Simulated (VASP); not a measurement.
## A VASP 6.6.1 single-point calculation on BeSe

INCAR

```
LWAVE = .FALSE.
LREAL = Auto
PREC = Accurate
LASPH = .TRUE.
ENCUT = 520
SIGMA = 0.02
ISMEAR = -1
NBANDS = 16
IBRION = -1
EDIFF = 1E-7
ISIF = 2
NELM = 120
GGA = PE
NSW = 0
LCHARG = .FALSE.
```

KPOINTS

```
KPOINTS created by Atomic Simulation Environment
0
Gamma
8 8 8
0 0 0
```

POSCAR

```
Be Se
 1.0000000000000000
     0.0000000000000000    2.5552250208000000    2.6008519902999998
     2.5552250208000000    0.0000000000000000    2.6008519902999998
     2.5552250208000000    2.5552250208000000    0.0000000000000000
 Be  Se
   1   1
Cartesian
  0.0000000000000000  0.0000000000000000  0.0000000000000000
  1.2776125104000000  1.2776125104000000  1.3004259951499999
```

The recommended PBE PAW datasets give the neutral cell 8 valence electrons.

Command

```
mpirun -np 1 vasp_std
```

Question: Predict the outcome of this run.

Answer: It converged. Results: gap between bands v and c on the k mesh 2.54 eV; least direct gap on the k mesh 4.35 eV; pressure 1.9 GPa. Band v is the last that the valence electrons fill when counted band by band, and c is the next.

OSZICAR

```
N       E                     dE             d eps       ncg     rms          rms(c)
DAV:   1     0.210207089576E+02    0.21021E+02   -0.35003E+03  1888   0.422E+02
DAV:   2    -0.784423827385E+01   -0.28865E+02   -0.27656E+02  2560   0.912E+01
DAV:   3    -0.897096702535E+01   -0.11267E+01   -0.11254E+01  2368   0.163E+01
DAV:   4    -0.897431036926E+01   -0.33433E-02   -0.33433E-02  2440   0.103E+00
DAV:   5    -0.897432000305E+01   -0.96338E-05   -0.96337E-05  2392   0.553E-02    0.340E+00
DAV:   6    -0.888538425763E+01    0.88936E-01   -0.38449E-02  2440   0.794E-01    0.210E+00
DAV:   7    -0.885179065052E+01    0.33594E-01   -0.75859E-02  2448   0.109E+00    0.245E-01
DAV:   8    -0.885300887484E+01   -0.12182E-02   -0.30693E-03  2232   0.241E-01    0.468E-02
DAV:   9    -0.885313211600E+01   -0.12324E-03   -0.11208E-04  2504   0.519E-02    0.267E-02
DAV:  10    -0.885313859507E+01   -0.64791E-05   -0.71216E-06  2312   0.107E-02    0.599E-03
DAV:  11    -0.885314456065E+01   -0.59656E-05   -0.71686E-06  2272   0.114E-02    0.251E-03
DAV:  12    -0.885314457646E+01   -0.15807E-07   -0.21240E-07  2520   0.191E-03
   1 F= -.88531446E+01 E0= -.88531446E+01  d E =-.282162E-10
```

On sound settings PBE gives a gap of 2.54 eV on its mesh and a pressure of 1.9 GPa for the intended cell.

Time and hardware: the VASP run behind this (2 atoms in its input) needed 32 s (wall time) on one MPI rank of Intel Xeon Platinum 8488C. The host was shared with other jobs, which can slow a run.
